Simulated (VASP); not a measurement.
# SnTe: surface energy

SnTe, slab, 10 atoms in the cell. PBEsol; PAW potentials Te, Sn_d (PBE set).

Crystal: SnTe, Fm-3m; Vacuum (Å): 12; k-point spacing in the plane (1/Å): 0.35; Face: (1 0 0); Atomic planes: 5; Free planes on each face: all; Starting cell: bulk cell relaxed first with the same functional.

## Input

INCAR.step1:
```
SYSTEM = SnTe
PREC = Accurate
ENCUT = 360
EDIFF = 1E-7
ISMEAR = 0
SIGMA = 0.05
LREAL = .False.
LASPH = .True.
ALGO = Normal
NELM = 120
LWAVE = .False.
LCHARG = .False.
GGA = PS
KPAR = 4
```

INCAR.step3, as INCAR.step1 but for:
```
+ LVHAR = .True.
+ LVACPOTAV = .True.
+ LDIPOL = .True.
+ IDIPOL = 3
+ DIPOL = 0.5 0.5 0.5
+ IBRION = 2
+ NSW = 80
+ EDIFFG = -0.005
+ ISIF = 2
```

KPOINTS.step1:
```
Automatic mesh
0
Gamma
  5 5 17
  0 0 0
```

KPOINTS.step2:
```
Automatic mesh
0
Gamma
  5 5 1
  0 0 0
```

POSCAR.step1:
```
SnTe
1.0
    4.4428990304      0.0000000000      0.0000000000
    0.0000000000      4.4428990304      0.0000000000
    2.2214495152      2.2214495152      3.1416040325
Te Sn
1 1
Direct
    0.5000000000      0.5000000000      0.0000000000
    0.0000000000      0.0000000000      0.0000000000
```

POSCAR.step2:
```
SnTe
1.0
    4.4428990304      0.0000000000      0.0000000000
    0.0000000000      4.4428990304      0.0000000000
    0.0000000000      0.0000000000     24.5664161297
Te Sn
5 5
Direct
    0.7500000000      0.7500000000      0.2442358693
    0.2500000000      0.2500000000      0.3721179347
    0.7500000000      0.7500000000      0.5000000000
    0.2500000000      0.2500000000      0.6278820653
    0.7500000000      0.7500000000      0.7557641307
    0.2500000000      0.2500000000      0.2442358693
    0.7500000000      0.7500000000      0.3721179347
    0.2500000000      0.2500000000      0.5000000000
    0.7500000000      0.7500000000      0.6278820653
    0.2500000000      0.2500000000      0.7557641307
```

Commands (each step's output is kept before the next begins):
```
cat potpaw_PBE.64/Te/POTCAR potpaw_PBE.64/Sn_d/POTCAR > POTCAR
cp INCAR.step1 INCAR
cp KPOINTS.step1 KPOINTS
cp POSCAR.step1 POSCAR
mpirun -np 4 vasp_std > vasp.out
rm WAVECAR CHG
cp KPOINTS.step2 KPOINTS
cp POSCAR.step2 POSCAR
mpirun -np 4 vasp_std > vasp.out
rm WAVECAR CHG
cp INCAR.step3 INCAR
mpirun -np 4 vasp_std > vasp.out
```

## Result

- Surface energy (J/m²): 0.26
- Surface energy, atoms not relaxed (J/m²): 0.31

Ionisation potential: 4.13 eV on both faces.

Electron affinity: 3.72 eV on both faces.

Spacings from the top against the bulk: -4.6 %, +1.4 %.

Limits: The face is cut as in the bulk; no reconstruction is tried; band edges are those on the mesh, and even and odd meshes hold different points.

VASP 6.6.1 took 743 s on 4 cores (Intel Xeon Platinum 8259CL @ 2.50GHz (Skylake/Cascade Lake)), a shared host.
